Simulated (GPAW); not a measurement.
# S K-edge XANES of CdS (Greenockite, P6_3mc)

What does one-electron theory with a core hole give for the S K edge of CdS (Greenockite, P6_3mc)?

Program: GPAW 26.7.0. Level of theory: X-ray absorption from dipole matrix elements to empty bands, plane-wave PAW PBE. Results are calculated unless marked as measured.

The database entry behind the starting cell differs from later determinations by our own check (about 0.35 % long), so it need not match the best structure at ambient conditions.

### 1. The starting structure

It takes space group P6_3mc (No. 186, hexagonal). Conventional cell: a = 4.150 Å, b = 4.150 Å, c = 6.737 Å, α = 90.00°, β = 90.00°, γ = 120.00°. Cd has 4 S at 2.53 to 2.54 Å nearest. S has 4 Cd at 2.53 to 2.54 Å nearest. Farther neighbours and most contacts between anions are not listed.

### 2. Ground state of the crystal

A plain self-consistent run shows whether there is a gap, which decides the set-up of the core-hole run.

scf.py reads:

```python
import numpy as np
from ase import Atoms
from ase.parallel import parprint, paropen
from gpaw import GPAW, PW, FermiDirac, Mixer, MixerDif, setup_paths
from gpaw.test import gen
setup_paths.insert(0, '.')
gen('S', name='nch1s', xcname='PBE', corehole=(1, 0, 0), write_xml=True)
from gpaw.mpi import world
world.barrier()

atoms = Atoms('Cd2S2',
    cell=[[4.15, 0, 0],
     [-2.075, 3.59400543, 0],
     [0, 0, 6.737]],
    scaled_positions=[[0.66666667, 0.33333333, 0.5],
     [0.33333333, 0.66666667, 0],
     [0.66666667, 0.33333333, 0.875],
     [0.33333333, 0.66666667, 0.375]],
    pbc=True)
atoms.calc = calc = GPAW(legacy_gpaw=True, mode=PW(430), xc='PBE', setups={2: 'nch1s'},
    kpts={'size': (7, 7, 4), 'gamma': True}, occupations=FermiDirac(0.05),
    charge=0, mixer=Mixer(0.1, 5, 50), maxiter=150,
    convergence={'density': 0.0001}, txt='scf.txt')
energy = atoms.get_potential_energy() + calc.get_reference_energy()
ef = calc.get_fermi_level()
out = dict(energy=energy, fermi=ef, forces=atoms.get_forces().tolist())
parprint(f'all-electron energy {energy:.4f} eV, Fermi level {ef:.4f} eV')
ev = np.array([[calc.get_eigenvalues(k, s) for k in range(len(calc.get_ibz_k_points()))] for s in range(calc.get_number_of_spins())])
out['homo'], out['lumo'], out['counts'] = ev[ev < ef].max(), ev[ev > ef].min(), sorted(set((ev < ef).sum((0, 2)).tolist()))
out['filled'] = (ev[:, 0] < ef).sum(1).tolist()
import json
with paropen('out.json', 'w') as f:
    json.dump(out, f)
```

Command:

```console
$ OMP_NUM_THREADS=1 mpirun -n 4 gpaw python scf.py
```

Numbers of over 12 decimals in the logs are rounded to 6 here.

Output:

```text
Input parameters:
  convergence: {density: 0.0001}
  kpts: {gamma: True,
         size: (7, 7, 4)}
  maxiter: 150
  mixer: {backend: pulay,
          beta: 0.1,
          method: separate,
          nmaxold: 5,
          weight: 50}
  mode: {ecut: 430.0,
         name: pw}
  occupations: {fixmagmom: False,
                name: fermi-dirac,
                width: 0.05}
  setups: {2: nch1s}
  xc: PBE

Initialize ...

[... PAW data sets ...]

Reference energy: -326061.476770  # eV

Spin-paired calculation

[... convergence settings ...]
Symmetries present (total): 2
  [... symmetry matrices ...]

196 k-points: 7 x 7 x 4 Monkhorst-Pack grid + [0.000000,0.000000,1/8]
60 k-points in the irreducible part of the Brillouin zone
       k-points in crystal coordinates                weights
   0:     0.00000000    0.00000000    0.00000000          1/196
   1:     0.00000000    0.00000000    0.25000000          2/196
   2:     0.00000000    0.00000000    0.50000000          1/196
   3:     0.00000000    0.14285714   -0.25000000          2/196
   4:     0.00000000    0.14285714    0.00000000          2/196
   5:     0.00000000    0.14285714    0.25000000          2/196
   6:     0.00000000    0.14285714    0.50000000          2/196
   7:     0.00000000    0.28571429   -0.25000000          2/196
   8:     0.00000000    0.28571429    0.00000000          2/196
   9:     0.00000000    0.28571429    0.25000000          2/196
          ...
  59:     0.42857143    0.42857143    0.50000000          4/196

Wave functions: Plane wave expansion
  Cutoff energy: 430.000 eV
  Number of coefficients (min, max): 1985, 2052
  Pulay-stress correction: 0.000000 eV/Ang^3 (de/decut=0.000000)
  Using FFTW library
  Wavefunction extrapolation:
    Improved wavefunction reuse through dual PAW basis

Occupation numbers: Fermi-Dirac:
  width: 0.0500  # eV

Eigensolver
   Davidson(niter=2)

Densities:
  Coarse grid: 20*20*35 grid
  Fine grid: 40*40*70 grid
  Total Charge: 0.000000

Density mixing:
  Method: separate
  Backend: pulay
  Linear mixing parameter: 0.1
  old densities: 5
  Width of damping distribution: 1.1
  Damping of long wavelength oscillations: 50

[... Hamiltonian set-up ...]
Number of atoms: 4
Number of atomic orbitals: 26
Number of bands in calculation: 26
Number of valence electrons: 36
Bands to converge: occupied

... initialized

Initializing position-dependent things.

Density initialized from atomic densities
Creating initial wave functions:
  26 bands from LCAO basis set

            S

            Cd
        S

        Cd

Atomic positions and initial magnetic moments

Positions:
   0 Cd     2.075000    1.198002    3.368500    ( 0.0000,  0.0000,  0.0000)
   1 Cd    -0.000000    2.396004    0.000000    ( 0.0000,  0.0000,  0.0000)
   2 S      2.075000    1.198002    5.894875    ( 0.0000,  0.0000,  0.0000)
   3 S     -0.000000    2.396004    2.526375    ( 0.0000,  0.0000,  0.0000)

Unit cell:
           periodic     x           y           z      points  spacing
  1. axis:    yes    4.150000    0.000000    0.000000    20     0.1797
  2. axis:    yes   -2.075000    3.594005    0.000000    20     0.1797
  3. axis:    yes    0.000000    0.000000    6.737000    35     0.1925

  Lengths:   4.150000   4.150000   6.737000
  Angles:   90.000000  90.000000 120.000000

Effective grid spacing dv^(1/3) = 0.1929

iter:   1   -13.567844
iter:   2   -13.152351   -1.91  -1.12
iter:   3   -12.569425   -1.40  -1.20
iter:   4   -12.563590   -3.41  -1.58
iter:   5   -12.568672c  -3.03  -1.62
iter:   6   -12.558661c  -3.81  -2.45
iter:   7   -12.554896c  -3.38  -2.66
iter:   8   -12.554961c  -4.80  -3.15
iter:   9   -12.555033c  -4.63  -3.17
iter:  10   -12.554925c  -5.32  -3.52
iter:  11   -12.554925c  -6.90  -4.33c
iter:  12   -12.554927c  -7.04  -4.35c
iter:  13   -12.554925c  -6.91  -4.40c
iter:  14   -12.554925c  -8.46c -5.29c

Converged after 14 iterations.

Dipole moment: (0.000001, -0.000001, 3.047204) |e|*Ang

Energy contributions relative to reference atoms: (reference = -326061.476770)

Kinetic:        +37.362307
Potential:      -33.830998
External:        +0.000000
XC:             -16.411134
Entropy (-ST):   -0.000000
Local:           +0.324900
SIC:             +0.000000
--------------------------
Free energy:    -12.554925
Extrapolated:   -12.554925

Showing only first 2 kpts
 Kpt  Band  Eigenvalues  Occupancy
  0    16      3.46483    1.99999
  0    17      3.46483    1.99999
  0    18      4.64183    0.00003
  0    19      6.23734    0.00000

  1    16      3.34553    2.00000
  1    17      3.34553    2.00000
  1    18      5.52700    0.00000
  1    19      6.30864    0.00000

Fermi level: 4.08351

Gap: 1.177 eV
Transition (v -> c):
  (s=0, k=0, n=17, [0.00, 0.00, 0.00]) -> (s=0, k=0, n=18, [0.00, 0.00, 0.00])
No difference between direct/indirect transitions

Forces in eV/Ang:
  0 Cd    0.00000    0.00001   -0.06708
  1 Cd    0.00000   -0.00001   -0.06704
  2 S     0.00000    0.00000    0.06726
  3 S     0.00000   -0.00000    0.06737
Scalar-relativistic atomic PBE calculation for S (Sulfur, Z=16)
Core hole in 1s state (1s occupation: 2.0)
450 radial gridpoints.
|------------------------------------------------|
|------------------------------------------------|
[... the atom generator's iteration count ...]

Energy contributions:
-------------------------
Kinetic:     +400.475044
XC:           -25.464799
Potential:   -774.020431
-------------------------
Total:       -399.010186

state      eigenvalue         ekin         rmax
-----------------------------------------------
1s^2.0 :   -88.400017   122.217219        0.063
2s^2.0 :    -7.779192    18.562705        0.388
2p^6.0 :    -5.751522    17.633089        0.326
3s^2.0 :    -0.634076     2.729428        1.412
3p^4.0 :    -0.257545     1.914451        1.605
-----------------------------------------------
(units: Bohr and Hartree)

Generating PAW setup
Kinetic energy of the core from tauc = 388.45302198035
Cutoffs:
rc(s)=1.840
rc(p)=1.850
rc(d)=1.700
rc(vbar)=1.720
rc(comp)=1.430
rc(nct)=1.850

Kinetic energy of the core states: 387.358382
Charge: 0.0
Core electrons: 10.0
Valence electrons: 6.0
Pseudo-core charge: 0.058697
Shape function alpha=4.890
Pseudo-electron charge 6.443685
state    eigenvalue         norm
--------------------------------
3s(2) :    -0.634076     1.192540
*s    :     0.365924
3p(4) :    -0.257545     0.999977
*p    :     0.742455
*d    :     0.000000
--------------------------------

Diagonalizing with gridspacing h=0.050

state   all-electron     PAW
-------------------------------
3s:      -0.634076    -0.634693
3p:      -0.257545    -0.257957
*d:                    0.042231
*f:                    0.074234
-------------------------------
all-electron energy -326074.0317 eV, Fermi level 4.0835 eV
```

The job ended after 12 s (4 MPI ranks of Arm Neoverse V2, shared host; peak memory 0.2 GiB).

The mesh shows a gap of 1.18 eV, so the hole is first treated in a charged cell, without the excited electron.

### 3. Spectrum without a core hole, S atom 3

This cheap baseline ignores the attraction of the hole: it shows the absorber's empty states as they are in the ground state. The data set with a hole of occupation 0 only carries the core orbital.

The absorber has 1 Cd at 2.53 Å and 3 Cd at 2.54 Å (tetrahedral, site symmetry 3m).

xas.py reads:

```python
import numpy as np
from ase import Atoms
from ase.parallel import parprint, paropen
from gpaw import GPAW, PW, FermiDirac, Mixer, MixerDif, setup_paths
from gpaw.test import gen
setup_paths.insert(0, '.')
gen('S', name='nch1s', xcname='PBE', corehole=(1, 0, 0), write_xml=True)
from gpaw.mpi import world
world.barrier()

atoms = Atoms('Cd2S2',
    cell=[[4.15, 0, 0],
     [-2.075, 3.59400543, 0],
     [0, 0, 6.737]],
    scaled_positions=[[0.66666667, 0.33333333, 0.5],
     [0.33333333, 0.66666667, 0],
     [0.66666667, 0.33333333, 0.875],
     [0.33333333, 0.66666667, 0.375]],
    pbc=True)
atoms.calc = calc = GPAW(legacy_gpaw=True, mode=PW(430), xc='PBE', setups={2: 'nch1s'},
    kpts={'size': (7, 7, 4), 'gamma': True}, occupations=FermiDirac(0.02),
    charge=0, mixer=Mixer(0.1, 5, 50), maxiter=150,
    convergence={'density': 0.0001}, txt='scf.txt')
energy = atoms.get_potential_energy() + calc.get_reference_energy()
ef = calc.get_fermi_level()
out = dict(energy=energy, fermi=ef, forces=atoms.get_forces().tolist())
parprint(f'all-electron energy {energy:.4f} eV, Fermi level {ef:.4f} eV')
ev = np.array([[calc.get_eigenvalues(k, s) for k in range(len(calc.get_ibz_k_points()))] for s in range(calc.get_number_of_spins())])
out['homo'], out['lumo'], out['counts'] = ev[ev < ef].max(), ev[ev > ef].min(), sorted(set((ev < ef).sum((0, 2)).tolist()))
out['filled'] = (ev[:, 0] < ef).sum(1).tolist()

from ase.units import Ha
from gpaw.xas import dipole_matrix_elements
nb = int(calc.get_number_of_electrons() / 2) + 63
top, nb = nb, nb + 8 + nb // 12
nscf = calc.fixed_density(kpts={'size': (5, 5, 3), 'gamma': True}, nbands=nb,
    convergence={'bands': top, 'eigenstates': 1e-5}, maxiter=60, txt='nscf.txt')
cell = atoms.cell.array
ops = [cell.T @ U.T @ np.linalg.inv(cell.T) for U in nscf.wfs.kd.symmetry.op_scc]
filled = [18]  # bands filled in the ground state, by spin
E = np.arange(-25, 34, 0.1)
fwhm = np.interp(E, [4, 25], [0.9, 3.5])
Y, X, zero, highest = 0, 0, 1e9, 1e9
for spin in range(nscf.get_number_of_spins()):
    wfs = nscf.wfs
    A = dipole_matrix_elements(wfs.setups[2])
    eps = np.zeros((wfs.kd.nibzkpts, nb))
    d = np.zeros((3, A.shape[1], wfs.kd.nibzkpts, nb), complex)
    for kpt in wfs.kpt_u:
        if kpt.s == spin and 2 in kpt.P_ani:
            eps[kpt.k] = kpt.eps_n * Ha
            d[:, :, kpt.k] = (kpt.weight * wfs.nspins / 2) ** 0.5 * np.inner(A, kpt.P_ani[2])
    world.sum(eps)
    world.sum(d)
    T = np.einsum('amkn,bmkn->abkn', d, d.conj()).real
    T = sum(np.einsum('ai,ijkn,bj->abkn', R, T, R) for R in ops) / len(ops)
    empty = np.ones_like(eps, bool) & (np.arange(nb) >= filled[spin])
    zero, highest = min(zero, eps[empty].min()), min(highest, eps[:, top - 1].min())
    lines = [(eps, T, empty)] if spin == 0 else lines + [(eps, T, empty)]
for eps, T, empty in lines:
    f = np.einsum('aakn->akn', T).reshape(3, -1)
    x = eps.ravel() - zero
    w = np.interp(x, E, fwhm) / 2.35482
    g = np.exp(-0.5 * ((E[:, None] - x) / w) ** 2) / (w * (2 * np.pi) ** 0.5)
    Y = Y + (f * empty.ravel()) @ g.T
    X = X + (f * ~empty.ravel()) @ g.T
out.update(E=E.round(2).tolist(), xas=Y.tolist(), xes=X.tolist(), zero=zero, valid=highest - zero, nk=len(eps), nb=nb)
for i in range(0, len(E), 10):
    parprint(f'{E[i]:7.2f}', *(f'{v:10.3e}' for v in Y[:, i]))
import json
with paropen('out.json', 'w') as f:
    json.dump(out, f)
```

Command:

```console
$ OMP_NUM_THREADS=1 mpirun -n 4 gpaw python xas.py
```

Output:

```text
Input parameters:
  convergence: {density: 0.0001}
  kpts: {gamma: True,
         size: (7, 7, 4)}
  maxiter: 150
  mixer: {backend: pulay,
          beta: 0.1,
          method: separate,
          nmaxold: 5,
          weight: 50}
  mode: {ecut: 430.0,
         name: pw}
  occupations: {fixmagmom: False,
                name: fermi-dirac,
                width: 0.02}
  setups: {2: nch1s}
  xc: PBE

Initialize ...

[...]
*p    :     0.742455
*d    :     0.000000
--------------------------------

Diagonalizing with gridspacing h=0.050

state   all-electron     PAW
-------------------------------
3s:      -0.634076    -0.634693
3p:      -0.257545    -0.257957
*d:                    0.042231
*f:                    0.074234
-------------------------------
all-electron energy -326074.0317 eV, Fermi level 3.9186 eV
[...]
32.00  3.302e-06  3.302e-06  2.879e-06
  33.00  3.001e-06  3.001e-06  2.545e-06
[key lines of the parts left out:]
Converged after 14 iterations.
Dipole moment: (0.000001, -0.000001, 3.047204) |e|*Ang
Free energy:    -12.554925
Fermi level: 3.91857
```

Run time: 27 s. Hardware: 4 MPI ranks; peak memory 0.26 GiB; 1.8 min of CPU time.

The S K spectrum, S atom 3, no core hole (energy from the lowest empty level; intensity scaled to a mean of 1 over the first 20 eV; polarised curves are means over the symmetry-equivalent atoms):

```tsv
E (eV)	isotropic	ε ⊥ c	ε ∥ c
-2.0	0.00	0.00	0.00
-1.5	0.00	0.00	0.00
-1.0	0.00	0.00	0.00
-0.5	0.00	0.00	0.00
0.0	0.00	0.00	0.00
0.5	0.02	0.01	0.02
1.0	0.13	0.12	0.13
1.5	0.33	0.32	0.35
2.0	0.68	0.64	0.76
2.5	1.28	1.29	1.24
3.0	1.43	1.42	1.44
3.5	1.47	1.44	1.53
4.0	1.68	1.69	1.68
4.5	2.02	2.17	1.73
5.0	1.45	1.59	1.18
5.5	1.47	1.46	1.49
6.0	1.90	1.70	2.28
6.5	2.07	1.80	2.62
7.0	1.64	1.50	1.90
7.5	1.16	1.26	0.94
8.0	1.01	1.25	0.54
8.5	1.01	1.22	0.58
9.0	0.94	1.05	0.72
9.5	0.76	0.75	0.79
10.0	0.60	0.49	0.81
10.5	0.51	0.37	0.80
11.0	0.48	0.35	0.72
11.5	0.51	0.44	0.65
12.0	0.68	0.67	0.71
12.5	0.95	0.98	0.89
13.0	1.18	1.23	1.10
13.5	1.29	1.33	1.21
14.0	1.26	1.30	1.19
14.5	1.15	1.18	1.09
15.0	1.02	1.03	0.99
15.5	0.93	0.92	0.96
16.0	0.91	0.87	0.98
16.5	0.92	0.88	1.01
17.0	0.94	0.90	1.00
17.5	0.92	0.91	0.93
18.0	0.85	0.87	0.81
18.5	0.76	0.80	0.68
19.0	0.67	0.71	0.59
19.5	0.60	0.63	0.54
20.0	0.57	0.59	0.53
20.5	0.58	0.59	0.56
21.0	0.62	0.62	0.61
21.5	0.68	0.68	0.68
22.0	0.75	0.74	0.75
22.5	0.81	0.80	0.83
23.0	0.88	0.87	0.90
23.5	0.94	0.93	0.96
24.0	1.00	1.00	1.01
24.5	1.06	1.07	1.04
25.0	1.11	1.13	1.07
25.5	1.13	1.16	1.09
26.0	1.13	1.15	1.10
26.5	1.11	1.11	1.09
27.0	1.06	1.05	1.09
27.5	1.01	0.98	1.07
28.0	0.97	0.92	1.07
28.5	0.95	0.89	1.07
29.0	0.96	0.90	1.08
29.5	1.00	0.95	1.10
30.0	1.05	1.01	1.11
30.5	1.09	1.08	1.11
31.0	1.11	1.13	1.08
31.5	1.11	1.15	1.04
32.0	1.08	1.13	0.99
```

Main maxima below 24 eV (height): 4.4 eV (2.04), 6.4 eV (2.09) and 13.6 eV (1.30). A K edge sees empty p states on the absorber.

The same matrix elements for filled bands give the S K emission of S atom 3 (ground-state approximation; energy from the lowest empty level, largest value 1):

```tsv
E (eV)	emission
-24.00	0.00
-23.25	0.00
-22.50	0.00
-21.75	0.00
-21.00	0.00
-20.25	0.00
-19.50	0.00
-18.75	0.00
-18.00	0.00
-17.25	0.00
-16.50	0.00
-15.75	0.00
-15.00	0.00
-14.25	0.00
-13.50	0.00
-12.75	0.00
-12.00	0.00
-11.25	0.00
-10.50	0.00
-9.75	0.00
-9.00	0.09
-8.25	0.09
-7.50	0.01
-6.75	0.00
-6.00	0.02
-5.25	0.29
-4.50	0.30
-3.75	0.33
-3.00	0.78
-2.25	1.00
-1.50	0.48
-0.75	0.05
0.00	0.00
0.75	0.00
1.50	0.00
2.25	0.00
3.00	0.00
```

Emission maxima: -8.6 eV (0.14), -5.0 eV (0.35) and -2.4 eV (1.00).

### 4. Reference energy of the supercell

The photon energy needs a difference of total energies, so the cell and mesh of the coming hole run are first run without a hole.

Edit scf.py of step 2 so:

```diff
@@ -10,13 +10,21 @@
 
-atoms = Atoms('Cd2S2',
-    cell=[[4.15, 0, 0],
-     [-2.075, 3.59400543, 0],
-     [0, 0, 6.737]],
-    scaled_positions=[[0.66666667, 0.33333333, 0.5],
+atoms = Atoms('Cd6S6',
+    cell=[[0, -7.18801085, 0],
+     [6.225, -3.59400543, 0],
+     [-2.075, 3.59400543, 6.737]],
+    scaled_positions=[[0.83333333, 0.5, 0.5],
+     [0.16666667, 0.83333333, 0.5],
+     [0.5, 0.16666667, 0.5],
+     [0.66666667, 0, 0],
+     [0, 0.33333333, 0],
      [0.33333333, 0.66666667, 0],
-     [0.66666667, 0.33333333, 0.875],
-     [0.33333333, 0.66666667, 0.375]],
+     [0.95833333, 0.625, 0.875],
+     [0.29166667, 0.95833333, 0.875],
+     [0.625, 0.29166667, 0.875],
+     [0.79166667, 0.125, 0.375],
+     [0.125, 0.45833333, 0.375],
+     [0.45833333, 0.79166667, 0.375]],
     pbc=True)
-atoms.calc = calc = GPAW(legacy_gpaw=True, mode=PW(430), xc='PBE', setups={2: 'nch1s'},
-    kpts={'size': (7, 7, 4), 'gamma': True}, occupations=FermiDirac(0.05),
+atoms.calc = calc = GPAW(legacy_gpaw=True, mode=PW(430), xc='PBE', setups={6: 'nch1s'},
+    kpts={'size': (3, 3, 3), 'gamma': True}, occupations=FermiDirac(0.02),
     charge=0, mixer=Mixer(0.1, 5, 50), maxiter=150,
```

Command:

```console
$ OMP_NUM_THREADS=1 mpirun -n 4 gpaw python scf.py
```

Output:

```text
Input parameters:
  convergence: {density: 0.0001}
  kpts: {gamma: True,
         size: (3, 3, 3)}
  maxiter: 150
  mixer: {backend: pulay,
          beta: 0.1,
          method: separate,
          nmaxold: 5,
          weight: 50}
  mode: {ecut: 430.0,
         name: pw}
  occupations: {fixmagmom: False,
                name: fermi-dirac,
                width: 0.02}
  setups: {6: nch1s}
  xc: PBE

Initialize ...

[...]
3s(2) :    -0.634076     1.192540
*s    :     0.365924
3p(4) :    -0.257545     0.999977
*p    :     0.742455
*d    :     0.000000
--------------------------------

Diagonalizing with gridspacing h=0.050

state   all-electron     PAW
-------------------------------
3s:      -0.634076    -0.634693
3p:      -0.257545    -0.257957
*d:                    0.042231
*f:                    0.074234
-------------------------------
all-electron energy -978222.0879 eV, Fermi level 3.9186 eV
[key lines of the parts left out:]
Converged after 12 iterations.
Dipole moment: (4.481140, -7.761565, 9.139115) |e|*Ang
Free energy:    -37.658217
Fermi level: 3.91855
```

Wall time 37 s (4 MPI ranks); peak memory 0.31 GiB.

Reference energy: -978222.088 eV with the cores included.

(Continued in part 2 of 3.)

[Banner, clock and machine lines of the logs are left out without a mark of their own.]

[Logs are printed without paths, hosts, clocks, repeated set-up lines and the standing remarks that a program may print on its own settings, such as how far it seeks lower states.]

[Hosts, paths, dates, database ids (printed as entryN), source tags and the programs' standing remarks are cut or masked in the printed files.]

[Lists of maxima count a maximum above −3 eV only where it reaches 4 % of the highest in the window and stands out from its surroundings by 2 % of it (1.5 % where it reaches 55 %); shoulders and weaker maxima are passed over, and of the rest the first, up to two pre-edge ones and the few strongest are named.]
